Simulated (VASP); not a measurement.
# Mg2Si in VASP: relaxation of the atoms with PBE

Aim: the relaxation of the atoms of Mg2Si with PBE.

Program: VASP 6.6.1. These are calculated values, not measurements. Logs are shortened: lines on timing, memory, paths and dates and some standing lists are left out, and cuts for length are marked.

**1. Starting point**

The cell holds a slab with vacuum, 9 atoms: a = 4.497 Å, b = 4.497 Å, c = 14.179 Å, α = 90.00°, β = 90.00°, γ = 120.00°.

The cell was built by a generator and needn't be a form met in nature.

**2. Relaxation of the atoms, PBE**

File INCAR:

```
  PREC = Accurate
  ENCUT = 520
  EDIFF = 1E-6
  ISMEAR = 0
  SIGMA = 0.03
  LREAL = False
  LASPH = True
  NELM = 120
  ALGO = Normal
  ISIF = 2
  LWAVE = False
  LCHARG = False
  LDIPOL = True
  IDIPOL = 3
  DIPOL = 0.5 0.5 0.500
  GGA = PE
  IBRION = 2
  NSW = 90
  EDIFFG = -0.01
  KPAR = 2
```

File KPOINTS:

```
regular mesh
0
Gamma
  7 7 1
```

File POSCAR:

```
Mg2Si
1.0
    4.4967607000      0.0000000000      0.0000000000
   -2.2483804000      3.8943090000      0.0000000000
    0.0000000000      0.0000000000     14.1789060600
Mg Si
6 3
Direct
    0.0000000000      0.0000000000      0.1763182600
    0.3333330000      0.6666670000      0.3057909500
    0.6666670000      0.3333330000      0.4352636500
    0.0000000000      0.0000000000      0.5647363500
    0.3333330000      0.6666670000      0.6942090500
    0.6666670000      0.3333330000      0.8236817400
    0.6666670000      0.3333330000      0.2410510600
    0.3333330000      0.6666670000      0.5000035400
    0.0000000000      0.0000000000      0.7589489400
```

Potentials or basis: VASP PAW PBE potentials, release 64 (Mg, Si).

On the command line:

```console
$ cat potpaw_PBE.64/Mg/POTCAR potpaw_PBE.64/Si/POTCAR > POTCAR
$ mpirun -np 2 vasp_std > vasp.out
```

OUTCAR:

```text
PREC = Accurate
   ENCUT = 520
   EDIFF = 1E-6
   ISMEAR = 0
   LREAL = False
   LASPH = True
   NELM = 120
   ISIF = 2
   GGA = PE
   IBRION = 2
   NSW = 90
   EDIFFG = -0.01

 ion  position               nearest neighbor table
   1  0.000  0.000  0.176-   7 2.75   7 2.75   7 2.75   2 3.18   2 3.18   2 3.18
   2  0.333  0.667  0.306-   7 2.75   7 2.75   7 2.75   8 2.75   1 3.18   3 3.18   3 3.18   1 3.18
                             1 3.18   3 3.18
   3  0.667  0.333  0.435-   8 2.75   8 2.75   8 2.75   7 2.75   2 3.18   2 3.18   4 3.18   4 3.18
                             4 3.18   2 3.18
   4  0.000  0.000  0.565-   8 2.75   8 2.75   8 2.75   9 2.75   3 3.18   5 3.18   3 3.18   5 3.18
                             3 3.18   5 3.18
   5  0.333  0.667  0.694-   8 2.75   9 2.75   9 2.75   9 2.75   6 3.18   6 3.18   4 3.18   4 3.18
                             4 3.18   6 3.18
   6  0.667  0.333  0.824-   9 2.75   9 2.75   9 2.75   5 3.18   5 3.18   5 3.18
   7  0.667  0.333  0.241-   1 2.75   1 2.75   1 2.75   2 2.75   2 2.75   2 2.75   3 2.75
   8  0.333  0.667  0.500-   5 2.75   4 2.75   4 2.75   4 2.75   3 2.75   3 2.75   3 2.75   2 2.75

   9  0.000  0.000  0.759-   6 2.75   6 2.75   6 2.75   5 2.75   5 2.75   5 2.75   4 2.75

  LATTYP: Found a hexagonal cell.
 ALAT       =     4.4967607000
 C/A-ratio  =     3.1531377820

  Lattice vectors:

 A1 = (   4.4967607000,   0.0000000000,   0.0000000000)
 A2 = (  -2.2483804000,   3.8943090000,   0.0000000000)
 A3 = (   0.0000000000,   0.0000000000,  14.1789060600)

Analysis of symmetry for initial positions (statically):
=====================================================================
 Subroutine PRICEL returns:
 Original cell was already a primitive cell.

 Routine SETGRP: Setting up the symmetry group for a
 hexagonal supercell.

 Subroutine GETGRP returns: Found 12 space group operations
 (whereof  6 operations were pure point group operations)
 out of a pool of 24 trial point group operations.

The static configuration has the point symmetry C_3v.
 The point group associated with its full space group is D_3d.

Analysis of symmetry for dynamics (positions and initial velocities):
=====================================================================
 Subroutine PRICEL returns:
 Original cell was already a primitive cell.

 Routine SETGRP: Setting up the symmetry group for a
 hexagonal supercell.

 Subroutine GETGRP returns: Found 12 space group operations
 (whereof  6 operations were pure point group operations)
 out of a pool of 24 trial point group operations.

The dynamic configuration has the point symmetry C_3v.
 The point group associated with its full space group is D_3d.

 Subroutine INISYM returns: Found 12 space group operations
 (whereof  6 operations are pure point group operations),
 and found     1 'primitive' translations

----------------------------------------------------------------------------------------

                                     Primitive cell

  volume of cell :     248.2978

  direct lattice vectors                    reciprocal lattice vectors
     4.496760700  0.000000000  0.000000000     0.222382303  0.128392485  0.000000000
    -2.248380400  3.894309000  0.000000000     0.000000000  0.256784965  0.000000000
     0.000000000  0.000000000 14.178906060     0.000000000  0.000000000  0.070527303

  length of vectors
     4.496760700  4.496760724 14.178906060     0.256784966  0.256784965  0.070527303

  position of ions in fractional coordinates (direct lattice)
     0.000000000  0.000000000  0.176318260
     0.333333000  0.666667000  0.305790950
     0.666667000  0.333333000  0.435263650
     0.000000000  0.000000000  0.564736350
     0.333333000  0.666667000  0.694209050
     0.666667000  0.333333000  0.823681740
     0.666667000  0.333333000  0.241051060
     0.333333000  0.666667000  0.500003540
     0.000000000  0.000000000  0.758948940

  ion indices of the primitive-cell ions
   primitive index   ion index
                 1           1
                 2           2
                 3           3
                 4           4
                 5           5
                 6           6
                 7           7
                 8           8
                 9           9

----------------------------------------------------------------------------------------

 KPOINTS: regular mesh

Automatic generation of k-mesh.
 Grid dimensions read from file:
 generate k-points for:    7    7    1

 Generating k-lattice:

  Cartesian coordinates                     Fractional coordinates (reciprocal lattice)
     0.031768900  0.018341784  0.000000000     0.142857143  0.000000000  0.000000000
     0.000000000  0.036683566  0.000000000     0.000000000  0.142857143  0.000000000
     0.000000000  0.000000000  0.070527303     0.000000000  0.000000000  1.000000000

  Length of vectors
     0.036683567  0.036683566  0.070527303

  Shift w.r.t. Gamma in fractional coordinates (k-lattice)
     0.000000000  0.000000000  0.000000000

 Subroutine IBZKPT returns following result:
 ===========================================

 Found      8 irreducible k-points:

 Following reciprocal coordinates:
            Coordinates               Weight
  0.000000  0.000000  0.000000      1.000000
  0.142857 -0.000000  0.000000      6.000000
  0.285714 -0.000000  0.000000      6.000000
  0.428571 -0.000000  0.000000      6.000000
  0.142857  0.142857  0.000000      6.000000
  0.285714  0.142857  0.000000     12.000000
  0.428571  0.142857  0.000000      6.000000
  0.285714  0.285714  0.000000      6.000000
   k-points           NKPTS =      8   k-points in BZ     NKDIM =      8   number of bands    NBANDS=     17
   number of dos      NEDOS =    301   number of ions     NIONS =      9
   total plane-waves  NPLWV = 139968
   dimension x,y,z NGX =    36 NGY =   36 NGZ =  108
   dimension x,y,z NGXF=    72 NGYF=   72 NGZF=  216
   ions per type =               6   3
   NGX,Y,Z   is equivalent  to a cutoff of  13.31, 13.31, 12.66 a.u.
   NGXF,Y,Z  is equivalent  to a cutoff of  26.62, 26.62, 25.33 a.u.
 SYSTEM =  unknown system
   PREC   = accura    normal or accurate (medium, high low for compatibility)
   ISTART =      0    job   : 0-new  1-cont  2-samecut
   ICHARG =      2    charge: 1-file 2-atom 10-const
   ISPIN  =      1    spin polarized calculation?
   LNONCOLLINEAR =      F non collinear calculations
   LSORBIT =      F    spin-orbit coupling
   LASPH  =      T    aspherical Exc in radial PAW
   ENCUT  =  520.0 eV  38.22 Ry    6.18 a.u.   8.36  8.36 26.36*2*pi/ulx,y,z
   NELM   =    120;   NELMIN=  2; NELMDL= -5     # of ELM steps
   EDIFF  = 0.1E-05   stopping-criterion for ELM
   LREAL  =      F    real-space projection
   EDIFFG = -.1E-01   stopping-criterion for IOM
   NSW    =     90    number of steps for IOM
   IBRION =      2    ionic relax: 0-MD 1-quasi-New 2-CG
   NFREE  =      1    steps in history (QN), initial steepest desc. (CG)
   ISIF   =      2    stress and relaxation
   ISYM   =      2    0-nonsym 1-usesym 2-fastsym
   POTIM  = 0.5000    time-step for ionic-motion
   TEBEG  =    0.0;   TEEND  =   0.0 temperature during run
   PSTRESS=    0.0 pullay stress
   NELECT =      24.0000    total number of electrons
   NUPDOWN=      -1.0000    fix difference up-down
   EMIN   =  10.00;   EMAX   =-10.00  energy-range for DOS
   EFERMI =   0.00;   METHOD = LEGACY
   ISMEAR =     0;   SIGMA  =   0.03  broadening in eV -4-tet -1-fermi 0-gaus
   EFERMI_NEDOS =   21; number of points for ismear=-14 and -15
   IALGO  =     38    algorithm
   IMIX   =      4    mixing-type and parameters
     AMIX     =   0.40;   BMIX     =  1.00
     AMIX_MAG =   1.60;   BMIX_MAG =  1.00
  volume/ion in A,a.u.               =      27.59       186.18
  Fermi-wavevector in a.u.,A,eV,Ry     =   0.751313  1.419776  7.680099  0.564471
  Thomas-Fermi vector in A             =   1.848266
   LORBIT       =      0    0 simple, 1 ext, 2 COOP (PROOUT), +10 PAW based schemes
   GGA     = PE    functional components
   LHFCALC =     F    Hartree Fock is set to
   AEXX    =    0.0000 exact exchange contribution
   IVDW    =     0    specifies the selected vdW correction
   LEPSILON=     F    determine dielectric tensor
   LRPA    =     F    only Hartree local field effects (RPA)
 conjugate gradient relaxation of ions
 non-spin polarized calculation
 Gauss-broadening in eV      SIGMA  =   0.03
  energy-cutoff  :      520.00
  volume of cell :      248.30
 maximum number of plane-waves:      6719
 NGX is ok and might be reduce to    36
   NGX = 17   NGY = 17   NGZ = 53

--------------------------------------- Ionic step        1  -------------------------------------------

 number of electron      23.9999999 magnetization

 Free energy of the ion-electron system (eV)
  ---------------------------------------------------
  ext. energy  EPLUGINS =         0.00000000
  ---------------------------------------------------
  free energy    TOTEN  =       -25.29019141 eV

  energy without entropy =      -25.29019141  energy(sigma->0) =      -25.29019141

------------------------ aborting loop because EDIFF is reached ----------------------------------------

  FORCE on cell =-STRESS in cart. coord.  units (eV):
  Direction    XX          YY          ZZ          XY          YZ          ZX
  --------------------------------------------------------------------------------------
  -------------------------------------------------------------------------------------
  Total       -1.9163112     -1.9163112     -1.3436544      0.0000000     -0.0000000      0.0000000
  in kB      -12.3652733    -12.3652733     -8.6701229      0.0000002     -0.0000000      0.0000000
  external PRESSURE =     -11.1335565 kB  Pullay stress =       0.0000000 kB
[... 110 lines left out ...]
  FREE ENERGIE OF THE ION-ELECTRON SYSTEM (eV)
  ---------------------------------------------------
  free  energy   TOTEN  =       -25.4081913985 eV

  energy  without entropy=      -25.4081913985  energy(sigma->0) =      -25.40819140

[... ionic steps 4 to 8 ...]

--------------------------------------- Ionic step        9  -------------------------------------------

 number of electron      23.9999999 magnetization

------------------------ aborting loop because EDIFF is reached ----------------------------------------

  FORCE on cell =-STRESS in cart. coord.  units (eV):
  Direction    XX          YY          ZZ          XY          YZ          ZX
  --------------------------------------------------------------------------------------
  -------------------------------------------------------------------------------------
  Total       -1.0511354     -1.0511354     -0.5311465      0.0000000      0.0000000     -0.0000000
  in kB       -6.7826018     -6.7826018     -3.4272988      0.0000001      0.0000000     -0.0000000
  external PRESSURE =      -5.6641675 kB  Pullay stress =       0.0000000 kB
[... 71 lines left out ...]
  energy  without entropy=      -25.4257359768  energy(sigma->0) =      -25.42573598

--------------------------------------- Ionic step       11  -------------------------------------------

 number of electron      23.9999999 magnetization

 dipolmoment           0.000000      0.000000     -0.000212 electrons x Angstroem

 Free energy of the ion-electron system (eV)
  ---------------------------------------------------
  ext. energy  EPLUGINS =         0.00000000
  ---------------------------------------------------
  free energy    TOTEN  =       -25.42596731 eV

  energy without entropy =      -25.42596731  energy(sigma->0) =      -25.42596731

 E-fermi :   2.1601     XC(G=0):  -7.4692

 val. band max:        2.0016609761   @ k =   0.0000   0.0000   0.0000
 cond. band min:       2.6071789972   @ k =   0.4286  -0.0000   0.0000
 fundamental gap:      0.6055180211
 Fermi energy:         2.1601085842

 k-point     1 :       0.0000    0.0000    0.0000
  band No.  band energies     occupation
      1      -6.7822      2.00000
      2      -6.3186      2.00000
      3      -5.7708      2.00000
      4      -1.9280      2.00000
      5      -0.5253      2.00000
      6       1.1931      2.00000
[... 9 lines left out ...]
     16       4.3351      0.00000
     17       4.6534      0.00000
[... 125 lines left out ...]
      3      -4.9388      2.00000
      4      -1.9396      2.00000
      5      -1.8024      2.00000
      6      -1.5837      2.00000
[... 9 lines left out ...]
     16       4.7207      0.00000
     17       5.4469      0.00000

------------------------ aborting loop because EDIFF is reached ----------------------------------------

 vacuum level on the upper side and lower side of the slab       (xc-potential included)        -1.652        -1.650

  FORCE on cell =-STRESS in cart. coord.  units (eV):
  Direction    XX          YY          ZZ          XY          YZ          ZX
  --------------------------------------------------------------------------------------
  -------------------------------------------------------------------------------------
  Total       -0.9307244     -0.9307244     -0.1817479      0.0000000      0.0000000     -0.0000000
  in kB       -6.0056327     -6.0056327     -1.1727542      0.0000001      0.0000000     -0.0000000
  external PRESSURE =      -4.3946732 kB  Pullay stress =       0.0000000 kB

 VOLUME and BASIS-vectors are now :
 -----------------------------------------------------------------------------
  energy-cutoff  :      520.00
  volume of cell :      248.30
      direct lattice vectors                 reciprocal lattice vectors
     4.496760700  0.000000000  0.000000000     0.222382303  0.128392485  0.000000000
    -2.248380400  3.894309000  0.000000000     0.000000000  0.256784965  0.000000000
     0.000000000  0.000000000 14.178906060     0.000000000  0.000000000  0.070527303
[... 15 lines left out ...]
  FREE ENERGIE OF THE ION-ELECTRON SYSTEM (eV)
  ---------------------------------------------------
  free  energy   TOTEN  =       -25.4259673063 eV

  energy  without entropy=      -25.4259673063  energy(sigma->0) =      -25.42596731

 reached required accuracy - stopping structural energy minimisation

 vacuum level on the upper side and lower side of the slab         3.583         3.585
```

It took 4.3 min on 2 MPI ranks of AMD EPYC 7R13 (Zen 3), shared host; peak memory 0.37 GiB.

Results:

* Free energy: -25.4260 eV
* Energy gained by relaxing: 15.1 meV/atom
* Ionic steps: 11
* Largest force after relaxing: 0.006 eV/Å
* Band gap on the k mesh: 0.61 eV, indirect (least direct gap 1.02 eV)

Forces in eV/Å, atoms in the order of the input:
```
Mg   0.000  0.000 -0.002
Mg   0.000  0.000 -0.001
Mg   0.000  0.000 -0.003
Mg   0.000  0.000  0.003
Mg   0.000  0.000  0.001
Mg   0.000  0.000  0.002
Si   0.000  0.000  0.006
Si   0.000  0.000  0.000
Si   0.000  0.000 -0.006
```

Step by step:
| step | energy change (eV) | largest force (eV/Å) | pressure (GPa) |
| --- | --- | --- | --- |
| 1 | 0.0000 | 0.5557 | -1.11 |
| 2 | -0.0495 | 0.4463 | -1.08 |
| 3 | -0.1180 | 0.1757 | -0.93 |
| 4 | -0.1186 | 0.1875 | -0.91 |
| 5 | -0.1256 | 0.0954 | -0.86 |
| 6 | -0.1295 | 0.0720 | -0.77 |
| 7 | -0.1312 | 0.0469 | -0.73 |
| 8 | -0.1339 | 0.0401 | -0.59 |
| 9 | -0.1340 | 0.0486 | -0.57 |
| 10 | -0.1355 | 0.0182 | -0.48 |
| 11 | -0.1358 | 0.0055 | -0.44 |

Final structure:
```
CELL_PARAMETERS angstrom
4.49676 0.00000 0.00000
-2.24838 3.89431 0.00000
0.00000 0.00000 14.17891
ATOMIC_POSITIONS crystal
Mg 0.00000 0.00000 0.19005
Mg 0.33333 0.66667 0.30753
Mg 0.66667 0.33333 0.43412
Mg 0.00000 0.00000 0.56588
Mg 0.33333 0.66667 0.69247
Mg 0.66667 0.33333 0.80995
Si 0.66667 0.33333 0.23656
Si 0.33333 0.66667 0.50000
Si 0.00000 0.00000 0.76344
```
